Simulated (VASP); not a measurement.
MgSe, 8 atoms in the cell. The cell holds a slab with vacuum, 8 atoms: a = 3.892 Å, b = 3.892 Å, c = 22.256 Å, α = 90.00°, β = 90.00°, γ = 90.00°. The cell was built by a generator and needn't be a form met in nature.

| Quantity | Value |
| --- | --- |
| Program | VASP 6.6.1 |
| Task | relaxation of the atoms |
| Functional | PBE |
| Potentials or basis | VASP PAW PBE potentials, release 64 (Mg, Se) |
| Cutoff | 700 eV |
| k mesh | 7 × 7 × 1 |
| Occupations | gaussian, width 0.03 eV |
| Spin | no spin polarisation |
| Dipole correction | yes |
| Further INCAR settings | ALGO = Normal; EDIFF = 1e-06; IBRION = 2; EDIFFG = -0.01; NSW = 90 |

Potentials or basis: VASP PAW PBE potentials, release 64 (Mg, Se).

Command:

```sh
$ cat potpaw_PBE.64/Mg/POTCAR potpaw_PBE.64/Se/POTCAR > POTCAR
$ mpirun -np 2 vasp_std > vasp.out
```

Hardware: 2 MPI ranks on Intel(R) Xeon(R) Platinum 8488C (Sapphire Rapids), on a shared host.

How long does it take, and how much memory?

Run time: 8.5 min on 2 MPI ranks on Intel(R) Xeon(R) Platinum 8488C (Sapphire Rapids) (shared host), peak memory 0.64 GiB a rank. Counts: scf iterations 100, k points 10, ion steps 10.
